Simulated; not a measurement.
Input and output of a single-point calculation on BAs, NiAs type (a PAW code, r2SCAN). Cell and atoms come from a relaxation with r2SCAN.

```yaml
crystal:
  lattice:
    - [3.2550128178, 0.0, 0.0]
    - [-1.6275064089, 2.8189237899, 0.0]
    - [0.0, 0.0, 5.4210204989]
  atoms:
    - { symbol: B, position: [0.0, 0.0, 0.0] }
    - { symbol: B, position: [0.0, 0.0, 0.5] }
    - { symbol: As, position: [0.3333333333, 0.6666666667, 0.25] }
    - { symbol: As, position: [0.6666666667, 0.3333333333, 0.75] }
kpoints:
  mp_grid: { grid: [12, 12, 6] }
  band_path:
    path:
      - [0.0, 0.0, 0.0]
      - [0.5, 0.0, 0.0]
      - [0.3333333333, 0.3333333333, 0.0]
      - [0.0, 0.0, 0.5]
      - [0.5, 0.0, 0.5]
      - [0.3333333333, 0.3333333333, 0.5]
      - [0.1, 0.0, 0.0]
      - [0.3333333333, 0.3333333333, 0.1666666667]
    npoints: 1
hamiltonian:
  xc: r2scan
scf:
  occupations: { method: fermi_dirac, width: 0.02 }
  n_extra_bands: 5
output:
  forces: true
  stress: true
  eigenvalues: true
```

The output follows, shortened, with numbered blanks.
```
Functional definition: r2SCAN
Crystal: 4 atoms, lattice volume = 49.741 Å³
Basis set: ecut = 500 eV, 1285 PW (Γ)
Bands: 23, of which v1, the nominal top of the filled ones, is band 18 counted from 1 (17 counted from 0)
Symmetry: 24 space group operations
Space group: P63/mmc (ITA 194)
k-points: 76 of 864
Free energy (F): -10038.070772 eV
Internal energy: -10038.068509 eV  (E = F + TS)
E sigma→0 (E₀):  -10038.069641 eV
Entropy (-TS):   -0.002263 eV (-0.566 meV/atom)
[1]
--- Stress (GPa, compression-positive) ---
[2]
--- Band table (eV; the first three rows and the last of 76) ---
[3]
```

The rows of the band table are 0: (0, 0, 0) = Γ, 1: (0, 0, 1/6), 2: (0, 0, 1/3), 75: (1/3, 1/3, -1/2) = H.

**Question.** Give the withheld lines. They hold the stress, the Fermi energy and the band table.

**Answer.**
```
[1]
Fermi energy:    12.730295 eV
[2]
        0.285051       0.000000       0.000000
        0.000000       0.285051       0.000000
        0.000000       0.000000       0.114176
  P = ⅓ Tr σ = 0.2281 GPa (2.281 kbar)
[3]
  k-point 0: bands = […, 2.3532, 11.9187, 11.9187, 12.8371, 14.0548, 14.0548, 15.2726, 15.5145, 15.5145, 16.6846, …]
  k-point 1: bands = […, 3.2649, 11.6260, 12.0202, 12.0202, 13.8250, 13.8250, 15.6940, 15.7022, 15.7022, 16.6559, …]
  k-point 2: bands = […, 5.0538, 9.4393, 12.3151, 12.3151, 13.3189, 13.3189, 16.1109, 16.1756, 16.1756, 16.5585, …]
  k-point 75: bands = […, 3.7003, 3.7003, 5.6096, 5.6096, 12.5970, 12.5970, 13.1672, 13.1672, 15.1207, 15.1207, …]
```
The trailing digits, and the zero of the energies, depend on the potentials and thresholds.

r2SCAN gives no gap: the lowest nominally empty band dips 6.22 eV below the top of the last filled one (its bottom at K, the top at Γ–M (0.20 of the way from Γ)), so the cell is a metal or semimetal at this level. The gap is the least over the mesh and the extra points. The mean stress is +0.23 GPa (compression positive): the cell, relaxed in a separate run on its own k mesh, isn't quite at this run's minimum.

Command: `dft run input.yaml --threads 2 --pin off --max-ram 2211MiB --backend cpu --events-out ev --progress --plain --runs-dir out`. It took 6.8 s on 2 threads of Arm Neoverse V1 (shared host), load about 0.6 per core; peak host memory 0.47 GiB.

Note: simulated data, non-magnetic, for a generated structure that need not be the stable one.

Spin-orbit coupling is left out.

Where bands overlap, v1 and c1 are numbered by the electron count and aren't everywhere filled or empty.
